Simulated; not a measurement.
Levels of theory on SrPb (CrB-type start)

The compound was started in one structure type and brought to zero pressure at each level (plane-wave PAW code unnamed, Gaussian smearing of 0.05 eV, scalar-relativistic unless SOC, spin–orbit coupling, is named).

Whether the compound forms in this structure isn't claimed.

The cell at PBEsol (neighbours within 15 % of each site's shortest distance, so a longer bond may be listed from one end only): The structure is orthorhombic, space group Cmcm (No. 63). Conventional cell: a = 5.031 Å, b = 12.175 Å, c = 4.621 Å, α = 90.00°, β = 90.00°, γ = 90.00°. Sr (site symmetry m2m) is surrounded by 7 Pb at 3.43 to 3.66 Å. Pb (site symmetry m2m) has 2 Pb at 3.09 Å and 5 Sr at 3.43 to 3.47 Å as nearest neighbours.

```tsv
level	cutoff (eV)	k-mesh	final group	a (Å)	b (Å)	c (Å)	V (Å³/atom)	gap (eV)	B0 (GPa)	E_f (eV/atom)
PBEsol	420	8×8×8	Cmcm	5.031	12.175	4.621	35.38	metal	31	-0.58
PBE	420	8×8×8	Cmcm	5.123	12.403	4.711	37.42	metal	28	-0.55
```

Volumes against PBE: PBEsol −5.4 %. PBEsol < PBE is the usual order of volumes: a stronger gradient correction lowers the energy of inhomogeneous, expanded densities and so lengthens the bonds (here 1.9 % in length from PBEsol to PBE, a third of the change in volume). Of these two, the larger cell is the softer: stretching the PBEsol crystal to the PBE volume along its own (Murnaghan) curve would take its modulus to B0 (V0/V)^B0′ = 31 × (35.38/37.42)^4.8 = 24 GPa, against 28 GPa found, so volume alone would soften it more than is found. The formation energy spans 0.03 eV/atom over the functionals (PBEsol lowest, PBE highest); the spread holds the functional's effect on the elements as well as on the compound.

Spin–orbit coupling is left out, which matters for the heaviest elements here. The PAW datasets were made for PBE. E_f is the formation energy from the elements run alike, at 0 K, without zero-point energy; it is good to about 0.01 eV/atom as a calculation.

All runs used the PAW datasets of the set soft_2.

Wall-clock times with 4 atoms in the input, where recorded: PBEsol fixed-volume relaxation (4 runs), 17 to 19 s each on 4 threads; PBEsol single point, 22 s on 4 threads; PBE fixed-volume relaxation (7 runs), 26 to 48 s each on 2 threads; PBE single point, 60 s on 2 threads. They ran on Intel Xeon 6975P-C (Granite Rapids), where recorded. Launch command of the longest: `dft run input.yaml --threads 2 --pin off --max-ram 2662MiB --backend cpu --events-out ev --progress --plain --runs-dir out`. Each time covers all that its run computed. Some hosts were shared, and the program was a development build.
